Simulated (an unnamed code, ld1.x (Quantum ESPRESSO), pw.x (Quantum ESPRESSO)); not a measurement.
From atom to crystal: TM potential for Re

Re (Z = 75), norm-conserving Troullier–Martins (Kleinman–Bylander form), made with ld1.x (Quantum ESPRESSO) 7.5 (PBE, scalar-relativistic). Core [Xe] 4f14, reference 5d5 6s2 6p0. Waves: 6s (bound): rc 2.30 bohr; 6p (bound, empty): rc 3.65 bohr; 5d (bound): rc 1.60 bohr. Local part: all-electron potential smoothed inside 3.00 bohr (lloc = -1). Core correction: Bessel-smoothed model core, default radius (core density twice the valence density).

Atomic tests: cutoffs needed: 35 Ry and 55 Ry (the cutoffs (Ry, on a coarse ladder) from which the occupation-weighted sum of valence levels, in a spherical-Bessel basis at the reference potential, stays within 10 and 1 mRy of its value at 400 Ry); ghost test: no extra level below or beside the all-electron valence levels (s, p, d, f tested) (spherical-Bessel basis up to 400 Ry, 20 bohr box); largest excitation error: -616 meV (all-electron minus pseudo) for 5d3 6s0 6p0, out of 7 test configurations.

Crystal test: bcc Re in pw.x 7.5, no spin, 15³ k-points, Fermi–Dirac smearing 0.01 Ry, cutoffs 70/280 Ry. The reference is all-electron LAPW (unnamed code) with the same functional, mesh and smearing; V0 and B0 come from Birch–Murnaghan fits to the pressures at five volumes. Errors are pseudo minus all-electron; Δ is the rms difference of the E(V) curves that follow from these fits, minima aligned, over ±6 % about the mean V0. Mesh and smearing are coarse, so the numbers serve the comparison and aren't converged zero-temperature values; the lattice is a test structure that the element need not adopt.

All-electron: a0 = 3.115 Å (V0 = 15.12 Å³/atom), B0 = 350.4 GPa.

Task: How far does the potential miss the all-electron equation of state?

Result: mean pressure error (GPa): +5.95; a0 (Å): 3.132; a0 error (%): +0.54; B0 error (%): -1.3; Δ (meV/atom): 18.9. The largest radius (3.65 bohr) exceeds half the bond length (2.55 bohr), so the spheres overlap, which is one possible source of error among others. This is a poor potential for the solid.

| V (Å³/atom) | P all-electron (GPa) | P pseudo (GPa) |
| --- | --- | --- |
| 14.327 | 21.30 | 28.42 |
| 14.704 | 10.39 | 16.87 |
| 15.081 | 0.89 | 6.78 |
| 15.458 | -7.39 | -2.02 |
| 15.835 | -14.60 | -9.69 |

Task: At the middle volume, how do free energy and pressure move when the wave cutoff is lowered (ecutrho kept at four times it)?

Result:

```
cutoff (Ry)  shift of F (meV/atom)  shift of P (GPa)
         32                  +62.7             -4.43
         42                  +22.3             +0.03
         56                   +8.3             -0.37
```

Input at the middle volume:

```
&control
  calculation='scf', prefix='x', pseudo_dir='./', outdir='./tmp', tstress=.true., disk_io='none'
/
&system
  ibrav=0, nat=1, ntyp=1, ecutwfc=70, ecutrho=280, nbnd=11,
  occupations='smearing', smearing='fd', degauss=0.01
/
&electrons
  conv_thr=1e-09, mixing_beta=0.4, electron_maxstep=70
/
ATOMIC_SPECIES
Re 1.0 Re.UPF
CELL_PARAMETERS angstrom
  -1.55640774 1.55640774 1.55640774
  1.55640774 -1.55640774 1.55640774
  1.55640774 1.55640774 -1.55640774
ATOMIC_POSITIONS crystal
Re 0.0000 0.0000 0.0000
K_POINTS automatic
15 15 15 0 0 0
```

```bash
pw.x < Re.scf.in > Re.scf.out
```

Lines of the output:

```
Message from routine setup:
     using ibrav=0 with symmetry is DISCOURAGED, use correct ibrav instead
     lattice parameter (alat)  =       5.0943  a.u.
     unit-cell volume          =     101.7716 (a.u.)^3
     number of electrons       =         7.00
     number of Kohn-Sham states=           11
     kinetic-energy cutoff     =      70.0000  Ry
     charge density cutoff     =     280.0000  Ry
     scf convergence threshold =      1.0E-09
     Exchange-correlation= PBE
     number of k points=   120  Fermi-Dirac smearing, width (Ry)=  0.0100
     iteration #  1     ecut=    70.00 Ry     beta= 0.40
     total energy              =     -53.21376378 Ry
     estimated scf accuracy    <       0.04037298 Ry
     iteration #  2     ecut=    70.00 Ry     beta= 0.40
     total energy              =     -53.21351416 Ry
     estimated scf accuracy    <       0.00606424 Ry
     iteration #  3     ecut=    70.00 Ry     beta= 0.40
     total energy              =     -53.21437688 Ry
     estimated scf accuracy    <       0.00019716 Ry
     iteration #  4     ecut=    70.00 Ry     beta= 0.40
     total energy              =     -53.21438425 Ry
     estimated scf accuracy    <       0.00000588 Ry
     iteration #  5     ecut=    70.00 Ry     beta= 0.40
     total energy              =     -53.21438556 Ry
     estimated scf accuracy    <       0.00000079 Ry
     iteration #  6     ecut=    70.00 Ry     beta= 0.40
     the Fermi energy is    17.6256 ev
!    total energy              =     -53.21438571 Ry
     estimated scf accuracy    <          9.8E-10 Ry
     smearing contrib. (-TS)   =      -0.00533489 Ry
     The total energy is F=E-TS. E is the sum of the following terms:
     one-electron contribution =      14.72025170 Ry
     hartree contribution      =       0.43659635 Ry
     xc contribution           =     -38.05116561 Ry
     ewald contribution        =     -30.31473325 Ry
     convergence has been achieved in   6 iterations
          total   stress  (Ry/bohr**3)                   (kbar)     P=       67.78
     Message from routine punch:
     Nothing written, as per user request (disk_io='none')
```

The run at the middle volume (120 k-points, 6 iterations) took about 14 s on one core of a shared host (Neoverse-V1, 32 threads, 247 GiB, load 26).
